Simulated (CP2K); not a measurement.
Runs of CP2K 2026.2 on TiAs. Symmetry: P4/mmm, No. 123, tetragonal system. Conventional cell: a = 3.586 Å, b = 3.586 Å, c = 2.809 Å, α = 90.00°, β = 90.00°, γ = 90.00°. Ti (site symmetry 4/mmm) has 4 As at 2.54 Å and 2 Ti at 2.81 Å as nearest neighbours. As (site symmetry 4/mmm) has 4 Ti at 2.54 Å and 2 As at 2.81 Å as nearest neighbours. The cell was built by a generator and needn't be a form met in nature.

```tsv
task	level	potentials or basis	cell	k mesh	smearing	EPS_DEFAULT	k points reduced by the point group	NGRIDS	points a segment of the path (NPOINTS)	bands added on the path	gap on the mesh (eV)	pressure (GPa)	relaxed volume (Å³/atom)
band structure	r2SCAN	POTENTIAL_UZH Ti GTH-SCAN-q12, As GTH-SCAN-q5; TZVP-MOLOPT-SCAN-GTH basis	as given	8 × 8 × 9	fermi-dirac 0.05 eV	1.0E-10	yes	4	10	2	none	4.0	-
single point	PBE	POTENTIAL_UZH Ti GTH-PBE-q12, As GTH-PBE-q5; TZVP-MOLOPT-PBE-GTH basis	as given	8 × 8 × 9	fermi-dirac 0.05 eV	1.0E-10	yes	5	-	-	none	(a)	-
band structure	PBEsol	POTENTIAL_UZH Ti GTH-PBE-q12, As GTH-PBE-q5; TZVP-MOLOPT-PBE-GTH basis	as given	8 × 8 × 9	fermi-dirac 0.0259 eV	1.0E-9	yes	4	8	2	none	2.4	-
band structure	LDA	GTH_POTENTIALS Ti GTH-PADE-q12, As GTH-PADE-q5; TZVP-MOLOPT-PBE-GTH basis	as given	8 × 8 × 9	fermi-dirac 0.01 eV	1.0E-10	yes	5	8	2	none	-2.3	-
relaxation of cell and atoms	LDA	GTH_POTENTIALS Ti GTH-PADE-q12, As GTH-PADE-q5; TZVP-MOLOPT-PBE-GTH basis	relaxed	6 × 6 × 7	fermi-dirac 0.01 eV	1.0E-9	-	4	-	-	none	0.0	17.40
relaxation of cell and atoms	PBEsol	POTENTIAL_UZH Ti GTH-PBE-q12, As GTH-PBE-q5; TZVP-MOLOPT-PBE-GTH basis	relaxed	6 × 6 × 7	fermi-dirac 0.01 eV	1.0E-9	-	5	-	-	none	0.0	(b)
```

Alike in all rows: no spin polarisation.

**Question.** Fill in the values left out.

**Answer.** (a) 5.6; (b) 18.16.

Caveats: the basis of atomic orbitals isn't converged, which shifts pressures, moduli and gaps; the potentials were made for another functional, which shifts forces and pressure (some runs).

A k mesh can miss the band edges, and the runs leave out spin-orbit coupling on As.

A gap of «none» marks a metal or a gap under the smearing width.

Not every run made on this cell is shown here.

Wall times with 2 atoms in the input: PBEsol band structure, 37 s; PBE single point, 42 s; LDA band structure, 46 s; r2SCAN band structure, 1.7 min; PBEsol cell relaxation, 2.3 min; LDA cell relaxation, 2.8 min. They ran on one thread of Arm Neoverse V1 or Arm Neoverse V2. Launch command of the longest: `OMP_NUM_THREADS=1 cp2k.psmp -i tias_vcrelax.inp -o tias_vcrelax.out`. Each time covers all that its run computed. The hosts were shared with other jobs, which can slow a run.
